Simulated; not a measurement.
The structure comes from a relaxation in the same program, started in the rocksalt type, and has space group Fm-3m. Whether it is a known phase or the ground state wasn't checked.

An input for FeP and the output that it gave: DFT, PBE, all-electron LAPW, scalar-relativistic.

```yaml
crystal:
  lattice:
    - [0.0, 2.3456686191, 2.3456686191]
    - [2.3456686191, 0.0, 2.3456686191]
    - [2.3456686191, 2.3456686191, 0.0]
  atoms:
    - { symbol: Fe, position: [0.0, 0.0, 0.0], spin: 3.0 }
    - { symbol: P, position: [0.5, 0.5, 0.5] }
magnetization:
  spin_polarized: true
kpoints:
  mp_grid: { grid: [13, 13, 13] }
  band_path:
    path:
      - [0.0, 0.0, 0.0]
      - [0.5, 0.0, 0.5]
      - [0.625, 0.25, 0.625]
      - [0.375, 0.375, 0.75]
      - [0.0, 0.0, 0.0]
      - [0.5, 0.5, 0.5]
      - [0.5, 0.25, 0.75]
      - [0.5, 0.0, 0.5]
    npoints: 8
scf:
  occupations: { method: fermi_dirac, width: 0.05 }
hamiltonian:
  xc: pbe
  pseudopotentials: { kind: all_electron, lapw: { basis_error: 0.001 } }
output:
  forces: true
  stress: true
  eigenvalues: true
  populations: true
  dos: { projected: true, de: 0.2, e_range: [-14, 8] }
```

Output:

```
Fe: projections on atomic orbitals take those of the free atom 1s2 2s2 2p6 3s2 3p6 3d6 4s2, of charge +0.00 (hamiltonian.pseudopotentials.projection_atoms)
P: projections on atomic orbitals take those of the free atom 1s2 2s2 2p6 3s2 3p3, of charge +0.00 (hamiltonian.pseudopotentials.projection_atoms)
LAPW: plane waves up to 8.592 Å⁻¹, error target 1.0e-3 eV per atom; small_component_spin mean_spin; P in spheres of 1.056 Å, 13 of its electrons in bands, Dirac shells []; Fe in spheres of 1.290 Å, 16 of its electrons in bands, Dirac shells []
Engine: dft
Pseudopotentials: kind: all_electron
Pseudopotential: Fe, LAPW, valence charge 16, Koelling and Harmon's equation, gaussian nucleus
Pseudopotential: P, LAPW, valence charge 13, Koelling and Harmon's equation, gaussian nucleus
Functional definition: PBE
  parameter kappa = 0.804
  parameter beta = 0.06672455060314922
  exchange = pbe_x(kappa = kappa, mu = beta*pi^2/3)
  correlation = pbe_c(beta = beta)
Crystal: 2 atoms, lattice volume = 25.812 Å³
Basis set: ecut = 281.2570017595747 eV, 283 PW (Γ), exchange–correlation at level 2
Bands: 20, of which v1, the nominal top of the filled ones, is band 15 counted from 1 (14 counted from 0)
Symmetry: 48 space group operations
Space group: Fm-3m (ITA 225), of the structure as read, at distance tolerance 3.0e-5 Å
Magnetic group: BNS 225.116 (UNI 1618), of the structure as read, at distance tolerance 3.0e-5 Å
k-points: 84 of 2197
Non-local potential: Fe, projectors of the file, none
Non-local potential: P, projectors of the file, none
Initial density: superposition of atomic densities (chi_scale 0.1, normalization cell)
Starting moments: Σ|m| = 3 μB on 1 of 2 sites
Initial wavefunctions: plane waves of lowest kinetic energy (no species holds an atomic orbital)
Functional: x = pbe(κ = 0.804, μ = 0.2195149727645171), c = pbe(β = 0.06672455060314922)
iter 1 solved again at ethr=3.10e-4 eV; its pass at ethr=1.00e-1 eV (dr2=8.99e-2 eV) is discarded
SCF iter   1: F=—  HF=-43943.066138 eV  |F-HF|=—  |Δ(HF+E_count)|=         —  Δρ=2.86e-2 (↑2.00e-2 ↓2.86e-2)  dr2=8.94e-2  dr2_m=1.21e-1  M=2.140 μB ∫|m|=2.235 μB  β_m=0.30  ethr=3.10e-4  ⟨swp⟩=3.0  Hψ=23211  notcnv=0
Mixer restart at iter 1: flushing history
preconditioner: auto → Kerker (q_TF=auto, 2.782 Å⁻¹)  [metal: Δε(μ)=0.014 eV  Ē_g=9.407 eV  σ=0.050 eV  W_gap=0.07  n_scr=14 (ndim 8)  ℏωp=26.4 eV  f_vac=0.000  D(μ)=2.86/eV (n_scr^D=50)]
spin=Collinear: Kerker preconditioning applied to the charge; magnetization (m = ρ↑ − ρ↓) channel mixes plain (no charge-response kernel on spin).
SCF iter   2: F=—  HF=-43943.063935 eV  |F-HF|=—  |Δ(HF+E_count)|=   2.20e-3  Δρ=2.03e-2 (↑1.57e-2 ↓2.03e-2)  dr2=3.86e-2  dr2_m=6.65e-2  M=2.109 μB ∫|m|=2.207 μB  β_m=0.65  ethr=3.08e-4  ⟨swp⟩=2.0  Hψ=9718  notcnv=0
SCF iter   3: F=—  HF=-43943.181042 eV  |F-HF|=—  |Δ(HF+E_count)|=         —  Δρ=1.62e-2 (↑6.39e-3 ↓1.62e-2)  dr2=1.23e-1  dr2_m=1.45e-2  M=1.817 μB ∫|m|=1.938 μB  β_m=0.65  ethr=1.33e-4  ⟨swp⟩=3.0  Hψ=10545  notcnv=0
Mixer restart at iter 3: flushing history
SCF iter   4: F=—  HF=-43943.327739 eV  |F-HF|=—  |Δ(HF+E_count)|=   1.47e-1  Δρ=1.30e-2 (↑1.30e-2 ↓1.27e-2)  dr2=2.11e-1  dr2_m=1.39e-4  M=1.935 μB ∫|m|=2.036 μB  β_m=0.37  ethr=1.33e-4  ⟨swp⟩=3.0  Hψ=11597  notcnv=0
SCF iter   5: F=—  HF=-43943.073476 eV  |F-HF|=—  |Δ(HF+E_count)|=   2.54e-1  Δρ=3.90e-3 (↑3.90e-3 ↓2.12e-3)  dr2=5.72e-3  dr2_m=1.13e-3  M=1.867 μB ∫|m|=1.976 μB  β_m=0.74  ethr=1.33e-4  ⟨swp⟩=3.0  Hψ=10578  notcnv=0
SCF iter   6: F=—  HF=-43943.066076 eV  |F-HF|=—  |Δ(HF+E_count)|=         —  Δρ=1.84e-3 (↑8.52e-4 ↓1.84e-3)  dr2=7.16e-4  dr2_m=3.71e-4  M=1.801 μB ∫|m|=1.907 μB  β_m=0.71  ethr=1.97e-5  ⟨swp⟩=2.9  Hψ=9468  notcnv=0
the basis was enlarged: its passes take 697.1 KiB over the memory plan, 2 of 2 planned eigensolver slots
iter 7 solved again at ethr=9.48e-8 eV; its pass at ethr=2.47e-6 eV (dr2=2.75e-5 eV) is discarded
SCF iter   7: F=—  HF=-43943.065912 eV  |F-HF|=—  |Δ(HF+E_count)|=   1.64e-4  Δρ=2.65e-4 (↑2.65e-4 ↓2.45e-4)  dr2=2.74e-5  dr2_m=9.29e-6  M=1.783 μB ∫|m|=1.884 μB  β_m=0.86  ethr=9.48e-8  ⟨swp⟩=2.0  Hψ=15477  notcnv=0
SCF iter   8: F=—  HF=-43943.065933 eV  |F-HF|=—  |Δ(HF+E_count)|=   2.14e-5  Δρ=8.44e-5 (↑5.25e-5 ↓8.44e-5)  dr2=2.73e-6  dr2_m=6.73e-7  M=1.788 μB ∫|m|=1.889 μB  β_m=0.92  ethr=9.44e-8  ⟨swp⟩=2.0  Hψ=8897  notcnv=0
SCF iter   9: F=—  HF=-43943.065935 eV  |F-HF|=—  |Δ(HF+E_count)|=   2.03e-6  Δρ=2.46e-5 (↑1.67e-5 ↓2.46e-5)  dr2=3.64e-7  dr2_m=3.47e-8  M=1.788 μB ∫|m|=1.888 μB  β_m=0.96  ethr=9.40e-9  ⟨swp⟩=2.0  Hψ=8896  notcnv=0
SCF iter  10: F=—  HF=-43943.065936 eV  |F-HF|=—  |Δ(HF+E_count)|=   3.56e-7  Δρ=3.41e-6 (↑3.41e-6 ↓3.13e-6)  dr2=9.15e-9  dr2_m=2.46e-10  M=1.788 μB ∫|m|=1.888 μB  β_m=0.93  ethr=1.25e-9  ⟨swp⟩=2.0  Hψ=8897  notcnv=0
SCF iter  11: F=—  HF=-43943.065936 eV  |F-HF|=—  |Δ(HF+E_count)|=   5.22e-9  Δρ=1.97e-6 (↑1.97e-6 ↓1.40e-6)  dr2=3.38e-9  dr2_m=5.11e-11  M=1.788 μB ∫|m|=1.888 μB  β_m=0.97  ethr=3.15e-11  ⟨swp⟩=3.0  Hψ=9203  notcnv=0
SCF iter  12: F=-43943.065936 eV  HF=-43943.065936 eV  |F-HF|=4.44e-10  |Δ(HF+E_count)|=   1.12e-9  Δρ=7.06e-7 (↑6.24e-7 ↓7.06e-7)  dr2=6.01e-10  dr2_m=1.36e-12  M=1.788 μB ∫|m|=1.888 μB  ethr=1.17e-11  ⟨swp⟩=2.0  Hψ=8896  notcnv=0
SCF 1 converged in 12 iterations: F = -43943.065936 eV  dr2 = 6.01e-10
NSCF: frozen V_eff on 57 k-points
SCF converged after 12 iterations
Magnetization: 1.7875 μB (15.3938 up, 13.6062 down)
Absolute magnetization: 1.8881 μB (∫|ρ↑−ρ↓|)
Spin contamination: 0.0414 ħ² per cell (⟨S²⟩ above its minimum at these occupations)
Per-site moments (μB) at R_I (Å): [(1.814584771334074, 1.2896522554842882), (-0.008902132771009263, 1.0560163286625255)]
Free energy (F): -43943.065936 eV
Harris-Foulkes:  -43943.065936 eV  (|F-HF|=4.44e-10)
Internal energy: -43943.042267 eV  (E = F + TS)
E sigma→0 (E₀):  -43943.054101 eV
Entropy (-TS):   -0.023669 eV (-11.835 meV/atom)
Fermi energy:    15.260003 eV
--- Per-component energies (eV) ---
  E_band       = -1158.647852
  E_kinetic    = 44452.610515
  E_xc         = -2155.260210
  E_electrostatic = -86240.392571  (all electrons and nuclei)
  E_smearing   = -0.023669  (= −TS)
  E_closure    = 0.000000  (closes the sum)
  E_atoms      = -43928.628879  (free atoms, spherical and without spin; not in F)
  Σ components = -43943.065936   (vs F -43943.065936, Δ=0.00e0)
  Basis errors (estimates in eV, not in F): energy 3.9e-4 per atom: plane waves 3.5e-4 (1.9e-4 summed), levels above the bands 7.0e-90, relativity 1.2e-8, radial functions 4.1e-5, core shells 1.2e-9; eigenvalues (radial functions only) 2.4e-6; not estimated: angular momenta, meshes, grids; target (lapw.basis_error) 1.0e-3; muffin-tin radii P 1.056 Å, Fe 1.290 Å
--- Forces (eV/Å), atoms counted from 1 ---
  atom   1  Fe    -0.00000000     0.00000000     0.00000000
  atom   2  P      0.00000000    -0.00000000     0.00000000
  max |Σ_I F_I| component: 1.64e-30 eV/Å
--- Stress (GPa, compression-positive) ---
        0.059187       0.000000      -0.000000
        0.000000       0.059187       0.000000
       -0.000000       0.000000       0.059187
  P = ⅓ Tr σ = 0.0592 GPa (0.592 kbar)
--- Band table (eV; the first three rows and the last of 168) ---
  k-point 0 ↑: bands = ["-153.5031", "-103.9873", "-103.9873", "-103.9873", "-72.7906", "-38.8678", "-38.8678", "-38.8678", "1.1801", "12.4311", "12.4311", "12.4311", "12.7187", "12.7187", "16.4681", "16.4681", "16.4681", "24.1861", "25.3326", "25.3326"]
  k-point 1 ↑: bands = ["-153.5031", "-103.9873", "-103.9873", "-103.9873", "-72.7905", "-38.8691", "-38.8680", "-38.8680", "1.2892", "12.3114", "12.4205", "12.4205", "12.6307", "12.6307", "16.0782", "16.6571", "16.6571", "24.3230", "24.9336", "25.3554"]
  k-point 2 ↑: bands = ["-153.5031", "-103.9873", "-103.9873", "-103.9873", "-72.7902", "-38.8726", "-38.8686", "-38.8686", "1.6124", "11.8885", "12.1555", "12.1555", "12.6825", "12.6825", "15.2681", "17.1285", "17.1285", "23.3320", "25.2075", "25.2075"]
  k-point 83 ↓: bands = ["-153.5033", "-103.9893", "-103.9893", "-103.9893", "-70.8326", "-36.9742", "-36.9722", "-36.9665", "4.9888", "9.9238", "10.3727", "11.2738", "15.2983", "15.3057", "15.5446", "15.6818", "16.1649", "23.6010", "24.5280", "24.6650"]
--- Löwdin populations: 2 sites ---
  site symbol       q [e]    m [muB]
     0     Fe     25.4276     1.8079
     1      P     15.3795    -0.0004
  spilling = 0.004704 (of n_electrons = 41.000000)
```

Other magnetic orders may lie lower; this is the state that the run reached.

Cost: the run behind this (2 atoms in its input) needed 46 s of wall time on one thread (processor not recorded). The program was a development build.
